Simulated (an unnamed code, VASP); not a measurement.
# B (linear B chain): VASP beside the unnamed code, part 2 of 2

Aim: how closely do two programs agree when they are given the same cell, functional and k mesh? The cell is taken from a series of runs on this material, whose earlier steps may have relaxed, scaled, displaced or heated it; both programs get it as it stands.

VASP 6.6.1 and the unnamed code.

So far: The starting structure; VASP: single point, PBE, pair 1; the unnamed code: single point, PBE, pair 1; Differences; the unnamed code: single point, PBE, pair 2.

## 6. VASP: single point, PBE, pair 2

Level of this step: PBE, zero-moment start; plane waves and PAW (B) (VASP).

The same cell, functional, mesh and smearing now go to VASP, with its own data sets.

File INCAR:

```
SYSTEM = B
PREC = Accurate
ENCUT = 500
EDIFF = 1E-06
NELM = 200
ISMEAR = -1
SIGMA = 0.05
LREAL = .FALSE.
ALGO = Normal
GGA = PE
NBANDS = 8
ISPIN = 2
MAGMOM = 0
LORBIT = 11
LWAVE = .FALSE.
LCHARG = .FALSE.
ISIF = 2
LASPH = .TRUE.
GGA_COMPAT = .FALSE.
```

File POSCAR:

```
B
1.0
    7.5000000000      0.0000000000      0.0000000000
    0.0000000000      7.5000000000      0.0000000000
    0.0000000000      0.0000000000      1.4251237421
B
1
Direct
    0.5000000000      0.5000000000      0.0000000000
```

File KPOINTS:

```
Automatic mesh
0
Gamma
1 1 57
0 0 0
```

PAW data sets: B (PBE family, release 64).

Started as:

```console
> mpirun -np 1 vasp_std
```

Numbers of over 12 decimals in the logs are rounded to 6 here.

The program printed:

```text
[... set-up lines as in an earlier step ...]
 entering main loop
       N       E                     dE             d eps       ncg     rms          rms(c)
DAV:   1     0.787601644649E+01    0.78760E+01   -0.11779E+03   952   0.207E+02
DAV:   2    -0.562114146185E+01   -0.13497E+02   -0.11891E+02  1216   0.445E+01
DAV:   3    -0.595530506897E+01   -0.33416E+00   -0.33147E+00  1224   0.921E+00
DAV:   4    -0.595702422962E+01   -0.17192E-02   -0.17184E-02  1592   0.662E-01
[...]
DAV:  14    -0.475039380814E+01   -0.68939E-04   -0.65927E-06  1024   0.971E-03    0.204E-03
DAV:  15    -0.475040543301E+01   -0.11625E-04   -0.11813E-06  1080   0.457E-03    0.548E-04
DAV:  16    -0.475040606359E+01   -0.63057E-06   -0.11589E-07  1104   0.145E-03
   1 F= -.47504061E+01 E0= -.47479791E+01  d E =-.485399E-02  mag=     0.0000
```

Parts of OUTCAR (step 6):

```text
  Total        0.0237805      0.0237805      6.9978369      0.0000000      0.0000000      0.0000000
  in kB        0.4752868      0.4752868    139.8618597      0.0000000      0.0000000      0.0000000
  external PRESSURE =      46.9374778 kB  Pullay stress =       0.0000000 kB

  FREE ENERGIE OF THE ION-ELECTRON SYSTEM (eV)
  ---------------------------------------------------
  free  energy   TOTEN  =        -4.7504060636 eV

  energy  without entropy=       -4.7455520737  energy(sigma->0) =       -4.74797907

 magnetization (x)
# of ion       s       p       d       tot
------------------------------------------
    1       -0.000   0.000   0.000   0.000

[... 1 part as in an earlier step ...]

[... 3 further parts left out ...]
[key lines of the parts left out:]
E-fermi :  -5.0117
```

## 7. Side by side

The two programs side by side:

```
      quantity  unnamed  VASP  difference
pressure (GPa)    4.71  4.69       +0.02
```

## 8. The unnamed code: single point, PBE, pair 3

With cell and atoms fixed, the geometry can't cause a difference; cores, projectors, grids and the points listed under the comparison can. The cell compared in this pair holds 83.65 Å³, against 80.16 Å³ for the pair before.

The cell is taken from a series of runs on this material, whose earlier steps may have relaxed, scaled, displaced or heated it; both programs get it as it stands.

File input.yaml:

```yaml
crystal:
  lattice:
    - [7.5, 0.0, 0.0]
    - [0.0, 7.5, 0.0]
    - [0.0, 0.0, 1.4870856439]
  atoms:
    - { symbol: B, position: [0.5, 0.5, 0.0], spin: 0.3 }
magnetization:
  spin_polarized: true
kpoints:
  mp_grid: { grid: [1, 1, 54] }
scf:
  occupations: { method: fermi_dirac, width: 0.05 }
hamiltonian:
  xc: pbe
output:
  transmission:
    e_range: [-2, 2]
    de: 0.035
    kmesh: [1, 1]
    reduced_basis: true
    leads: [[0, 0]]
  stress: true
```

Started as:

```console
> dft run input.yaml --threads 4 --pin off --max-ram 8192MiB --backend cpu --events-out ev --progress --plain --runs-dir out
```

The program printed:

```text
[...]
Crystal: 1 atoms, lattice volume = 83.649 Å³
Basis set: ecut = 420 eV, 1693 PW (Γ)
Bands: 6, of which v1, the nominal top of the filled ones, is band 2 counted from 1 (1 counted from 0)
Symmetry: 16 space group operations
[...]
k-points: 28 of 54
[...]
Starting moments: Σ|m| = 0.3 μB on 1 of 1 site
[...]
--- Transmission ---
  basis      : 497 plane waves across, 2 finite elements along
  points     : 1, standing for a mesh of 1 x 1
[...]
crystal 0  : B1, at the sites [0, 0], period 1.4871 Å: whole cells are its period
[...]
filled         : 24.2 meV over the level at which it is neutral
    channels       : 2.000000e0 up, 2.000000e0 down
[...]
[key lines of the parts left out:]
SCF converged after 14 iterations
Magnetization: 0.0000 μB (1.5000 up, 1.5000 down)
Free energy (F): -154.174038 eV
Fermi energy:    -4.589216 eV
P = ⅓ Tr σ = 2.0765 GPa (20.765 kbar)
```

Run time: 5.5 s. Hardware: 4 threads of Arm Neoverse V2, shared host.

## 9. VASP: single point, PBE, pair 3

The same cell, functional, mesh and smearing now go to VASP, with its own data sets.

INCAR is that of step 6.

POSCAR: that of step 6 with these lines changed.

```diff
@@ -4,3 +4,3 @@
     0.0000000000      7.5000000000      0.0000000000
-    0.0000000000      0.0000000000      1.4251237421
+    0.0000000000      0.0000000000      1.4870856439
 B
```

File KPOINTS:

```
Automatic mesh
0
Gamma
1 1 54
0 0 0
```

Started as:

```console
> mpirun -np 1 vasp_std
```

The program printed:

```text
[... set-up lines as in an earlier step ...]
 entering main loop
       N       E                     dE             d eps       ncg     rms          rms(c)
DAV:   1     0.693866467000E+01    0.69387E+01   -0.11181E+03   896   0.204E+02
DAV:   2    -0.561649317349E+01   -0.12555E+02   -0.98748E+01  1192   0.386E+01
DAV:   3    -0.591336752791E+01   -0.29687E+00   -0.29148E+00  1208   0.888E+00
DAV:   4    -0.591452722337E+01   -0.11597E-02   -0.11595E-02  1424   0.567E-01
[...]
DAV:  14    -0.496547051504E+01   -0.56347E-04   -0.52852E-06   968   0.881E-03    0.205E-03
DAV:  15    -0.496548112338E+01   -0.10608E-04   -0.12433E-06  1032   0.445E-03    0.624E-04
DAV:  16    -0.496548143940E+01   -0.31603E-06   -0.10884E-07  1120   0.137E-03
   1 F= -.49654814E+01 E0= -.49631725E+01  d E =-.461792E-02  mag=    -0.0000
```

OUTCAR, selected parts (step 9):

```text
  Total        0.0272812      0.0272812      3.1746745      0.0000000      0.0000000      0.0000000
  in kB        0.5225351      0.5225351     60.8066788      0.0000000      0.0000000      0.0000000
  external PRESSURE =      20.6172497 kB  Pullay stress =       0.0000000 kB

  FREE ENERGIE OF THE ION-ELECTRON SYSTEM (eV)
  ---------------------------------------------------
  free  energy   TOTEN  =        -4.9654814394 eV

  energy  without entropy=       -4.9608635223  energy(sigma->0) =       -4.96317248

 magnetization (x)
# of ion       s       p       d       tot
------------------------------------------
    1       -0.000  -0.000   0.000  -0.000

[... 1 part as in an earlier step ...]

[... 3 further parts left out ...]
[key lines of the parts left out:]
E-fermi :  -4.8617
```

## 10. Differences

The two programs side by side:

| quantity | unnamed code | VASP | difference |
| --- | --- | --- | --- |
| pressure (GPa) | 2.08 | 2.06 | +0.01 |

## 11. Summary of results

* difference in pressure (single point, PBE, pair 1): 0.011 GPa
* difference in pressure (single point, PBE, pair 2): 0.017 GPa
* difference in pressure (single point, PBE, pair 3): 0.015 GPa

The difference in pressure is 0.017 GPa (single point, PBE, pair 2), within the 1 GPa picked in this series as the mark of a large difference. 5 further pairs of this series are not shown here. Such differences can come from data sets, numerical settings and the points named under the comparisons, not from the functional's error against experiment.

[Lines on the potential files, build, host, timing and source positions are cut from VASP's logs without a mark.]

[Logs are printed without paths, hosts, clocks, repeated set-up lines and the standing remarks that a program may print on its own settings, such as how far it seeks lower states.]

[Hosts, paths, dates, database ids (printed as entryN), source tags and the programs' standing remarks are cut or masked in the printed files.]

[VASP runs that did not converge can be left out without a line of their own.]
